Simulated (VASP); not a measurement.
# MoS2 in VASP: single point with LDA

Aim: the single point of MoS2 with LDA.

All numbers are computed with VASP 6.6.1; they aren't measurements. Logs are shortened: lines on timing, memory, paths and dates and some standing lists are left out, and cuts for length are marked.

### 1 The structure

The cell holds a slab with vacuum, 6 atoms: a = 3.172 Å, b = 3.172 Å, c = 43.380 Å, α = 90.00°, β = 90.00°, γ = 120.00°.

The cell was built by a generator and needn't be a form met in nature.

### 2 Single point, LDA

Contents of INCAR:

```
SYSTEM = MoS2
ALGO     = Fast           ! electronic algorithm
DIPOL    = 0.5 0.5 0.323
EDIFF    = 1E-6           ! SCF threshold, eV
ENCUT    = 520            ! plane-wave cutoff, eV
GGA      = CA             ! functional
IDIPOL   = 3            
ISIF     = 2              ! what is computed and relaxed
ISMEAR   = 0              ! smearing method
LASPH    = .TRUE.         ! aspherical terms in the spheres
LCHARG   = .TRUE.         ! write CHGCAR
LDIPOL   = .TRUE.       
LELF     = .TRUE.         ! ELF
LREAL    = .FALSE.        ! projectors in reciprocal space
LVACPOTAV= .TRUE.       
LVHAR    = .TRUE.       
LWAVE    = .FALSE.        ! write WAVECAR
NBANDS   = 35             ! bands
NELM     = 100            ! most SCF steps
PREC     = Accurate       ! precision mode
SIGMA    = 0.01           ! smearing width, eV
```

Contents of KPOINTS:

```
k-points
0
G
  12 12 1
  0 0 0
```

Contents of POSCAR:

```
MoS2
1.0
    3.1724071981      0.0000000000      0.0000000000
   -1.5862035991      2.7473852247      0.0000000000
    0.0000000000      0.0000000000     43.3800358432
Mo S
2 4
Direct
    0.3333333333      0.6666666667      0.2508844385
    0.6666666667      0.3333333333      0.3945737650
    0.6666666667      0.3333333333      0.2867569970
    0.6666666667      0.3333333333      0.2150308747
    0.3333333333      0.6666666667      0.4304273288
    0.3333333333      0.6666666667      0.3587012064
```

Potentials or basis: VASP PAW LDA potentials, release 64 (Mo_sv, S).

Run with:

```bash
$ cat potpaw_LDA.64/Mo_sv/POTCAR potpaw_LDA.64/S/POTCAR > POTCAR
$ mpirun -np 1 vasp_std > vasp.out
```

OUTCAR:

```text
SYSTEM = MoS2
   EDIFF = 1E-6
   ENCUT = 520
   GGA = CA
   ISIF = 2
   ISMEAR = 0
   LASPH = .TRUE.
   LREAL = .FALSE.
   NELM = 100
   PREC = Accurate

 ion  position               nearest neighbor table
   1  0.333  0.667  0.251-   4 2.40   4 2.40   4 2.40   3 2.40   3 2.40   3 2.40
   2  0.667  0.333  0.395-   5 2.40   5 2.40   5 2.40   6 2.40   6 2.40   6 2.40
   3  0.667  0.333  0.287-   1 2.40   1 2.40   1 2.40
   4  0.667  0.333  0.215-   1 2.40   1 2.40   1 2.40
   5  0.333  0.667  0.430-   2 2.40   2 2.40   2 2.40
   6  0.333  0.667  0.359-   2 2.40   2 2.40   2 2.40

  LATTYP: Found a hexagonal cell.
 ALAT       =     3.1724071981
 C/A-ratio  =    13.6741701599

  Lattice vectors:

 A1 = (   3.1724071981,   0.0000000000,   0.0000000000)
 A2 = (  -1.5862035991,   2.7473852247,   0.0000000000)
 A3 = (   0.0000000000,   0.0000000000,  43.3800358432)

Analysis of symmetry for initial positions (statically):
=====================================================================
 Subroutine PRICEL returns:
 Original cell was already a primitive cell.

 Routine SETGRP: Setting up the symmetry group for a
 hexagonal supercell.

 Subroutine GETGRP returns: Found 12 space group operations
 (whereof  6 operations were pure point group operations)
 out of a pool of 24 trial point group operations.

The static configuration has the point symmetry C_3v.
 The point group associated with its full space group is D_3d.

Analysis of symmetry for dynamics (positions and initial velocities):
=====================================================================
 Subroutine PRICEL returns:
 Original cell was already a primitive cell.

 Routine SETGRP: Setting up the symmetry group for a
 hexagonal supercell.

 Subroutine GETGRP returns: Found 12 space group operations
 (whereof  6 operations were pure point group operations)
 out of a pool of 24 trial point group operations.

The dynamic configuration has the point symmetry C_3v.
 The point group associated with its full space group is D_3d.

 Subroutine INISYM returns: Found 12 space group operations
 (whereof  6 operations are pure point group operations),
 and found     1 'primitive' translations

----------------------------------------------------------------------------------------

                                     Primitive cell

  volume of cell :     378.0928

  direct lattice vectors                    reciprocal lattice vectors
     3.172407198  0.000000000  0.000000000     0.315218047  0.181991224  0.000000000
    -1.586203599  2.747385225  0.000000000     0.000000000  0.363982448  0.000000000
     0.000000000  0.000000000 43.380035843     0.000000000  0.000000000  0.023052079

  length of vectors
     3.172407198  3.172407198 43.380035843     0.363982448  0.363982448  0.023052079

  position of ions in fractional coordinates (direct lattice)
     0.333333333  0.666666667  0.250884439
     0.666666667  0.333333333  0.394573765
     0.666666667  0.333333333  0.286756997
     0.666666667  0.333333333  0.215030875
     0.333333333  0.666666667  0.430427329
     0.333333333  0.666666667  0.358701206

  ion indices of the primitive-cell ions
   primitive index   ion index
                 1           1
                 2           2
                 3           3
                 4           4
                 5           5
                 6           6

----------------------------------------------------------------------------------------

 KPOINTS: k-points

Automatic generation of k-mesh.
 Grid dimensions read from file:
 generate k-points for:   12   12    1

 Generating k-lattice:

  Cartesian coordinates                     Fractional coordinates (reciprocal lattice)
     0.026268171  0.015165935  0.000000000     0.083333333  0.000000000  0.000000000
     0.000000000  0.030331871  0.000000000     0.000000000  0.083333333  0.000000000
     0.000000000  0.000000000  0.023052079     0.000000000  0.000000000  1.000000000

  Length of vectors
     0.030331871  0.030331871  0.023052079

  Shift w.r.t. Gamma in fractional coordinates (k-lattice)
     0.000000000  0.000000000  0.000000000

 Subroutine IBZKPT returns following result:
 ===========================================

 Found     19 irreducible k-points:

 Following reciprocal coordinates:
            Coordinates               Weight
  0.000000  0.000000  0.000000      1.000000
  0.083333  0.000000  0.000000      6.000000
  0.166667  0.000000  0.000000      6.000000
  0.250000  0.000000  0.000000      6.000000
  0.333333  0.000000  0.000000      6.000000
  0.416667  0.000000  0.000000      6.000000
[... 11 lines left out ...]
  0.333333  0.250000  0.000000     12.000000
  0.333333  0.333333  0.000000      2.000000
   k-points           NKPTS =     19   k-points in BZ     NKDIM =     19   number of bands    NBANDS=     35
   number of dos      NEDOS =    301   number of ions     NIONS =      6
   total plane-waves  NPLWV = 186624
   dimension x,y,z NGX =    24 NGY =   24 NGZ =  324
   dimension x,y,z NGXF=    48 NGYF=   48 NGZF=  648
   ions per type =               2   4
   NGX,Y,Z   is equivalent  to a cutoff of  12.58, 12.58, 12.42 a.u.
   NGXF,Y,Z  is equivalent  to a cutoff of  25.15, 25.15, 24.83 a.u.
 SYSTEM =  MoS2
   PREC   = accura    normal or accurate (medium, high low for compatibility)
   ISTART =      0    job   : 0-new  1-cont  2-samecut
   ICHARG =      2    charge: 1-file 2-atom 10-const
   ISPIN  =      1    spin polarized calculation?
   LNONCOLLINEAR =      F non collinear calculations
   LSORBIT =      F    spin-orbit coupling
   LASPH  =      T    aspherical Exc in radial PAW
   ENCUT  =  520.0 eV  38.22 Ry    6.18 a.u.   5.90  5.90 80.66*2*pi/ulx,y,z
   NELM   =    100;   NELMIN=  2; NELMDL= -5     # of ELM steps
   EDIFF  = 0.1E-05   stopping-criterion for ELM
   LREAL  =      F    real-space projection
   EDIFFG = 0.1E-04   stopping-criterion for IOM
   NSW    =      0    number of steps for IOM
   IBRION =     -1    ionic relax: 0-MD 1-quasi-New 2-CG
   NFREE  =      0    steps in history (QN), initial steepest desc. (CG)
   ISIF   =      2    stress and relaxation
   ISYM   =      2    0-nonsym 1-usesym 2-fastsym
   POTIM  = 0.5000    time-step for ionic-motion
   TEBEG  =    0.0;   TEEND  =   0.0 temperature during run
   PSTRESS=    0.0 pullay stress
   NELECT =      52.0000    total number of electrons
   NUPDOWN=      -1.0000    fix difference up-down
   EMIN   =  10.00;   EMAX   =-10.00  energy-range for DOS
   EFERMI =   0.00;   METHOD = LEGACY
   ISMEAR =     0;   SIGMA  =   0.01  broadening in eV -4-tet -1-fermi 0-gaus
   EFERMI_NEDOS =   21; number of points for ismear=-14 and -15
   IALGO  =     68    algorithm
   IMIX   =      4    mixing-type and parameters
     AMIX     =   0.40;   BMIX     =  1.00
     AMIX_MAG =   1.60;   BMIX_MAG =  1.00
  volume/ion in A,a.u.               =      63.02       425.25
  Fermi-wavevector in a.u.,A,eV,Ry     =   0.845038  1.596891  9.715785  0.714090
  Thomas-Fermi vector in A             =   1.960163
   LORBIT       =      0    0 simple, 1 ext, 2 COOP (PROOUT), +10 PAW based schemes
   GGA     = CA    functional components
   LHFCALC =     F    Hartree Fock is set to
   AEXX    =    0.0000 exact exchange contribution
   IVDW    =     0    specifies the selected vdW correction
   LEPSILON=     F    determine dielectric tensor
   LRPA    =     F    only Hartree local field effects (RPA)
 non-spin polarized calculation
 RMM-DIIS sequential band-by-band and
 Gauss-broadening in eV      SIGMA  =   0.01
  energy-cutoff  :      520.00
  volume of cell :      378.09
 maximum number of plane-waves:     10228
 NGX is ok and might be reduce to    24
   NGX = 11   NGY = 11   NGZ =161

 dipolmoment           0.000000      0.000000      0.000010 electrons x Angstroem

 number of electron      51.9999996 magnetization

 dipolmoment           0.000000      0.000000     -0.000001 electrons x Angstroem

 Free energy of the ion-electron system (eV)
  ---------------------------------------------------
  ext. energy  EPLUGINS =         0.00000000
  ---------------------------------------------------
  free energy    TOTEN  =       -48.77708196 eV

  energy without entropy =      -48.77708196  energy(sigma->0) =      -48.77708196

 E-fermi :  -2.0123     XC(G=0):  -3.4167

 val. band max:       -2.0731839346   @ k =   0.0000   0.0000   0.0000
 cond. band min:      -0.8512383381   @ k =   0.3333   0.3333   0.0000
 fundamental gap:      1.2219455965
 Fermi energy:        -2.0122688208

 k-point     1 :       0.0000    0.0000    0.0000
  band No.  band energies     occupation
      1     -63.0121      2.00000
      2     -63.0121      2.00000
      3     -37.3642      2.00000
      4     -37.3641      2.00000
      5     -37.1331      2.00000
      6     -37.1331      2.00000
[... 27 lines left out ...]
     34       0.5766      0.00000
     35       3.4904      0.00000

 k-point     2 :       0.0833    0.0000    0.0000
  band No.  band energies     occupation
      1     -63.0094      2.00000
      2     -63.0094      2.00000
      3     -37.3589      2.00000
      4     -37.3588      2.00000
      5     -37.1602      2.00000
      6     -37.1602      2.00000
[... 27 lines left out ...]
     34       0.4796      0.00000
     35       3.3417      0.00000

 k-point     3 :       0.1667    0.0000    0.0000
  band No.  band energies     occupation
      1     -63.0020      2.00000
      2     -63.0020      2.00000
      3     -37.3444      2.00000
      4     -37.3444      2.00000
      5     -37.2337      2.00000
      6     -37.2337      2.00000
[... 27 lines left out ...]
     34       0.8985      0.00000
     35       3.7423      0.00000
[... 533 lines left out ...]
 k-point    18 :       0.3333    0.2500    0.0000
  band No.  band energies     occupation
      1     -62.9678      2.00000
      2     -62.9678      2.00000
      3     -37.4591      2.00000
      4     -37.4591      2.00000
      5     -37.3384      2.00000
      6     -37.3384      2.00000
[... 27 lines left out ...]
     34       2.3520      0.00000
     35       4.3759      0.00000

 k-point    19 :       0.3333    0.3333    0.0000
  band No.  band energies     occupation
      1     -62.9664      2.00000
      2     -62.9664      2.00000
      3     -37.4298      2.00000
      4     -37.4298      2.00000
      5     -37.3842      2.00000
      6     -37.3842      2.00000
[... 27 lines left out ...]
     34       2.3686      0.00000
     35       4.2788      0.00000

------------------------ aborting loop because EDIFF is reached ----------------------------------------

  FORCE on cell =-STRESS in cart. coord.  units (eV):
  Direction    XX          YY          ZZ          XY          YZ          ZX
  --------------------------------------------------------------------------------------
  -------------------------------------------------------------------------------------
  Total       -3.7851190     -3.7851190     -2.6088865      0.0000000      0.0000000     -0.0000000
  in kB      -16.0395331    -16.0395331    -11.0552196      0.0000000      0.0000000     -0.0000000
  external PRESSURE =     -14.3780953 kB  Pullay stress =       0.0000000 kB

 VOLUME and BASIS-vectors are now :
 -----------------------------------------------------------------------------
  energy-cutoff  :      520.00
  volume of cell :      378.09
      direct lattice vectors                 reciprocal lattice vectors
     3.172407198  0.000000000  0.000000000     0.315218047  0.181991224  0.000000000
    -1.586203599  2.747385225  0.000000000     0.000000000  0.363982448  0.000000000
     0.000000000  0.000000000 43.380035843     0.000000000  0.000000000  0.023052079

 POSITION                                       TOTAL-FORCE (eV/Angst)
 -----------------------------------------------------------------------------------
     -0.00000      1.83159     10.88338        -0.000000      0.000000     -0.011435
      1.58620      0.91580     17.11662         0.000000     -0.000000      0.011435
      1.58620      0.91580     12.43953        -0.000000      0.000000     -0.304680
      1.58620      0.91580      9.32805        -0.000000     -0.000000      0.383606
     -0.00000      1.83159     18.67195        -0.000000      0.000000     -0.383606
     -0.00000      1.83159     15.56047         0.000000     -0.000000      0.304680
 -----------------------------------------------------------------------------------
    total drift:                               -0.000000      0.000000     -0.000122

  FREE ENERGIE OF THE ION-ELECTRON SYSTEM (eV)
  ---------------------------------------------------
  free  energy   TOTEN  =       -48.7770819615 eV

  energy  without entropy=      -48.7770819615  energy(sigma->0) =      -48.77708196

 vacuum level on the upper side and lower side of the slab         3.642         3.642
```

Run time: 7.9 min. Hardware: 1 thread of Intel Xeon Platinum 8488C (Sapphire Rapids), shared host; peak memory 0.45 GiB.

Results:

| Quantity | Value |
| --- | --- |
| Free energy | -48.7771 eV |
| Largest force | 0.384 eV/Å |
| Band gap on the k mesh | 1.22 eV, indirect (least direct gap 1.67 eV) |
| Ionisation potential of the upper face | 5.72 eV |

Forces in eV/Å, atoms in the order of the input:
```
Mo   0.000  0.000 -0.011
Mo   0.000  0.000  0.011
S    0.000  0.000 -0.305
S    0.000  0.000  0.384
S    0.000  0.000 -0.384
S    0.000  0.000  0.305
```

Expect the measured gap to be larger: semilocal functionals such as LDA lack the derivative discontinuity.
